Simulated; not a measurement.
Structure: Ga4BiAs3 as one 8-atom ordering (R3m) on the zincblende lattice, at its r2SCAN minimum. It is trigonal, R3m (No. 160); conventional cell a = 4.130 Å, c = 40.559 Å, 24.96 Å³ an atom. Around As lie 4 Ga at 2.44–2.51 Å; around As lie 4 Ga at 2.46–2.50 Å; around As lie 4 Ga at 2.47–2.50 Å; around Bi lie 4 Ga at 2.64–2.75 Å; around Ga lie 4 As at 2.46–2.51 Å; around Ga lie 4 As at 2.47–2.50 Å; around Ga lie 3 As at 2.50 Å and 1 Bi at 2.75 Å; around Ga lie 1 As at 2.44 Å and 3 Bi at 2.64 Å.

The questions ask for values computed with a PAW code on this geometry. No magnetic order and no zero-point or thermal motion; the cell was built from a prototype and may be hypothetical.

Given (8×8×8 mesh): r2SCAN gives no gap: the lowest nominally empty band dips 0.03 eV below the top of the last filled one (its bottom at F, the top at T), so the cell is a metal or semimetal at this level.

(1) How does the gap change from r2SCAN to PBE (8×8×8)?

(2) What does PBE+SOC give for the gap (8×8×8 mesh)?

(3) What do these levels agree on?

## Answers

(1) With PBE the bands overlap by 0.09 eV (counted from 1, band 56 peaks at L–Γ (0.80 of the way from L) and band 57 bottoms out at F): no gap.

(2) With PBE+SOC the bands overlap by 0.27 eV (counted from 1, band 112 peaks at k = (1/4, 1/4, 3/8) and band 113 bottoms out at Γ): no gap. Spin-orbit coupling itself accounts for -0.182 eV.

(3) No level opens a gap, but no hybrid is among them, and semilocal functionals can close a real gap.

Only the levels marked +SOC include spin-orbit coupling.

Coordinates of k points refer to the reciprocal vectors of the primitive cell of the runs.

Timing: 5 timed runs behind this (inputs of 8 atoms) took 21 s to 2.6 min of wall time each (median 70 s), on 2 threads of AMD EPYC 7R13 (Zen 3), plus one NVIDIA H100 GPU for one of the runs. For example: PBE band structure, 46 s on 2 threads; r2SCAN single point, 70 s on 2 threads; PBE relaxation, 81 s on 2 threads; r2SCAN relaxation, 2.6 min on 2 threads. The times give a sense of scale, and aren't a controlled comparison. The hosts were shared, and the program was a development build.
